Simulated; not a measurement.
# A plane-wave run on Ti

input.yaml

```yaml
crystal:
  lattice:
    - [-1.851587, 1.81563, 1.825964]
    - [1.861242, -1.781364, 1.801354]
    - [1.970185, 1.899963, -1.791698]
  atoms:
    - { symbol: Ti, position: [0.010769, 0.000547, 0.008482] }
kpoints:
  mp_grid: { grid: [7, 7, 6], shift: [0.5, 0.0, 0.5] }
magnetization:
  spin_polarized: false
scf:
  occupations: { method: fermi_dirac }
  lower_state_search: "off"
  max_iter: 200
hamiltonian:
  pseudopotentials: { kind: paw }
  xc: pbe
basis:
  ecutwfc: 420
  fft_grid_basis: typed
output:
  forces: true
  stress: true
  eigenvalues: true
  bader: true
  populations: true
  elf: true
  write_potential: true
  volumetric_format: npy
  dos:
    e_range: [-12, 8]
    de: 0.05
    projected: { site_lists: { Ti: [Ti] } }
checkpoint:
  read: saved_state
```

The run starts from an earlier solution of this cell. 

Parts of the output:

```
SCF iter   1: F=—  Δρ=3.92e-4  dr2=3.72e-5
SCF iter   2: F=—  Δρ=1.58e-4  dr2=4.24e-6
SCF iter   3: F=—  Δρ=3.81e-5  dr2=2.10e-7
SCF iter   4: F=-2498.8648 eV  Δρ=7.80e-6  dr2=8.14e-9
SCF iter   5: F=-2498.8648 eV  Δρ=1.62e-6  dr2=3.10e-10
SCF iter   6: F=-2498.8648 eV  Δρ=3.75e-7  dr2=1.74e-11
Free energy (F): -2498.8648 eV
Harris-Foulkes:  -2498.8648 eV  (|F-HF|=6.37e-12)
Internal energy: -2498.7462 eV  (E = F + TS)
E sigma→0 (E₀):  -2498.8055 eV
Entropy (-TS):   -0.1186 eV (-118.626 meV/atom)
Fermi energy:    7.9768 eV
--- Per-component energies (eV) ---
  E_band       = -223.8785
  E_kinetic    = 264.9938
  E_local      = -1026.1013  (includes V_loc(G=0)·N_el)
  E_nonlocal   = 8.7877
  E_hartree    = 408.0742
  E_xc         = -94.3756
  E_vxc        = -117.7508  (∫ρ·V_xc dr)
  E_paw        = -1047.0657  (= ΣΔE_a)
  E_vpaw       = -169.9564  (= ΣTr[D̂ρ^β])
  E_aug_tail   = 0.0001  (compensation charges beyond the density's cutoff)
  E_ewald      = -1013.0594
  E_smearing   = -0.1186  (= −TS)
--- Stress (GPa, compression-positive) ---
      -19.3651      -1.0938      -0.1697
       -1.0938     -19.9100      -0.3461
       -0.1697      -0.3461     -20.3356
  P = ⅓ Tr σ = -19.8702 GPa (-198.702 kbar)
```

Origin: a cell with some sites substituted, so it need not be a known compound. Caveats: many states at the Fermi level without spin polarisation, so a magnetic state may lie lower; the k mesh is coarse if the cell is a metal; atoms or cell far from equilibrium.

Cost: the run behind this took 8.9 s (wall time) on 2 threads (processor not recorded). The program was a development build.
